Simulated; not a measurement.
# BaSrO2: the cost of one run

Program: an electronic-structure code. Level of theory: DFT PBEsol, scalar-relativistic, plane waves, PAW. These are calculated values, not measurements.

### 1 The structure to begin with

It takes space group R-3m (No. 166, trigonal). Conventional cell: a = 3.821 Å, b = 3.821 Å, c = 18.771 Å, α = 90.00°, β = 90.00°, γ = 120.00°. Ba (site symmetry -3m) is surrounded by 6 O at 2.77 Å. Sr (site symmetry -3m) has 6 O at 2.65 Å as nearest neighbours. Around O (site symmetry 3m) lie 3 Sr at 2.65 Å and 3 Ba at 2.77 Å.

As a file:

```
CELL_PARAMETERS angstrom
1.91058 1.10307 6.25699
-1.91058 1.10307 6.25699
0.00000 -2.20615 6.25699
ATOMIC_POSITIONS crystal
Ba 0.00000 0.00000 0.00000
Sr 0.50000 0.50000 0.50000
O 0.75550 0.75550 0.75550
O 0.24450 0.24450 0.24450
```

The structure comes from the Materials Project (structure only).

### 2 A first look at the start

Input file input.yaml:

```yaml
crystal:
  lattice:
    - [1.9105812687, 1.1030746098, 6.2569878754]
    - [-1.9105812687, 1.1030746098, 6.2569878754]
    - [0.0, -2.2061492196, 6.2569878754]
  atoms:
    - { symbol: Ba, position: [0.0, 0.0, 0.0] }
    - { symbol: Sr, position: [0.5, 0.5, 0.5] }
    - { symbol: O, position: [0.755501, 0.755501, 0.755501] }
    - { symbol: O, position: [0.244499, 0.244499, 0.244499] }
basis:
  ecutwfc: 420
kpoints:
  mp_grid: { grid: [6, 6, 6] }
hamiltonian:
  xc: pbesol
scf:
  occupations: { method: gaussian, width: 0.1 }
output:
  forces: true
  stress: true
  eigenvalues: true
```

**Question.** How long does this run take on 1 thread of an Arm CPU, shared host, and how much memory does it need?

About 2.8 s, with a peak of 0.35 GiB.

Hardware used: 2 threads of Arm Neoverse V2. The machine was shared, and the program was a development build.
